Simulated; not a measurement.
# Is this structure of SiAs stable?

Atoms and cell were relaxed at zero pressure (26.8 % in volume from the start). The relaxed cell:

```yaml
crystal:
  lattice:
    - [0.00000, 2.86711, 2.86711]
    - [2.86711, 0.00000, 2.86711]
    - [2.86711, 2.86711, 0.00000]
  atoms:
    - { symbol: Si, position: [0.00000, 0.00000, 0.00000] }
    - { symbol: As, position: [0.25000, 0.25000, 0.25000] }
```

Space group F-43m (No. 216); conventional cell a = 5.734 Å, b = 5.734 Å, c = 5.734 Å, α = 90.00°, β = 90.00°, γ = 90.00°.

Method: PBE, PAW datasets, plane waves to 420 eV, 11×11×11 Γ-centred mesh, fermi-dirac occupations of width 0.100 eV. Spin: none; no U, no spin-orbit coupling.

What is its formation energy?

0.343 eV an atom at 0 K against the elements' lowest computed crystals and the free molecules of gases, with no empirical correction.

Is it stable against splitting into other phases?

Among the phases that we computed and relaxed alike, the lowest mixture with other formulas is 25 % Si + 75 % SiAs$_{2}$ (shares of atoms). The cell lies 410 meV an atom above it, so it would gain by splitting into them.

The start was: a known structure type with other elements put in, at an estimated volume. An invented cell need not be a known compound.

Caveats: differences under 20 meV an atom lie within the error of meshes and cutoff; the relaxation keeps the start's symmetry, so a distorted cell may lie lower.

The run behind this (2 atoms in its input) took 41 s of wall time on 2 threads (processor not recorded). The command was `dft run input.yaml --threads 2 --pin off --max-ram 3584MiB --backend cpu --events-out ev --progress --plain --runs-dir out`. The program was a development build.
